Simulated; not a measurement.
# BiPO4: O-17 NMR of the central transition

Cell: a COD entry (perhaps calculated rather than measured) whose atoms were relaxed with PBE, the cell held.

Space group P2_1/c (No. 14); a = 6.4764, b = 6.9408, c = 8.1774 Å, β = 126.61°.

| site | Wyckoff | site symmetry | x | y | z |
| --- | --- | --- | --- | --- | --- |
| Bi | 4e | 1 | 0.8058 | 0.1471 | 0.7173 |
| P | 4e | 1 | 0.3147 | 0.1620 | 0.7008 |
| O9 | 4e | 1 | 0.1825 | 0.0048 | 0.7414 |
| O13 | 4e | 1 | 0.1361 | 0.3419 | 0.6207 |
| O17 | 4e | 1 | 0.3521 | 0.1031 | 0.5346 |
| O21 | 4e | 1 | 0.5957 | 0.2044 | 0.8850 |

One atom of each set is listed.

The numbers come from a DFT calculation (r2SCAN, plane waves and PAW, scalar-relativistic, 500 eV cutoff, Γ-centred 5×4×4 k-points, Fermi–Dirac smearing 0.02 eV).

O-17 has I = 5/2 and Q = -25.58 mb (Pyykkö 2018); at 9.4 T its Larmor frequency is ν₀ = 54.3 MHz. Only the quadrupole interaction is simulated: positions count from each site's isotropic chemical shift, and shift anisotropy, dipolar and J coupling are left out.

Problem. What does the O-17 spectrum (static powder) show for each site?

Solution. 

| site | first shell | C_Q (MHz) | η | P_Q (MHz) | δ_QIS (ppm) | breadth (kHz) |
| --- | --- | --- | --- | --- | --- | --- |
| O9 | 1 P at 1.54 Å; also 2 Bi at 2.50–2.53 Å | -5.44 | 0.51 | 5.67 | -65.5 | 24.8 |
| O13 | 1 P at 1.56 Å; also 3 Bi at 2.41–3.01 Å | -5.26 | 0.59 | 5.56 | -63.0 | 24.5 |
| O17 | 1 P at 1.57 Å; also 2 Bi at 2.39–2.41 Å | -5.18 | 0.72 | 5.61 | -64.0 | 25.5 |
| O21 | 1 P at 1.55 Å; also 2 Bi at 2.43–2.47 Å | -5.42 | 0.68 | 5.83 | -69.1 | 27.4 |

δ_QIS = −(ν_Q²/30ν₀²)[I(I+1) − 3/4](1 + η²/3) × 10⁶ ppm with ν_Q = 3|C_Q|/[2I(2I−1)]; it falls as 1/B₀² in ppm, and the breadth as 1/B₀ in kHz.

At O9, O13, O17 and O21 V_zz points along its bond to P (within 6°) in each case.

The largest force is 0.6 eV/Å, so the atoms aren't at the calculated equilibrium and relaxing them would move these values.

The run behind this (24 atoms in its input) took 3.8 min on one thread of Arm Neoverse V1. Launch command: `dft run input.yaml --threads 1 --pin off --max-ram 3072MiB --backend cpu --events-out ev --progress --plain --runs-dir out`. The host was shared, and the program was a development build.
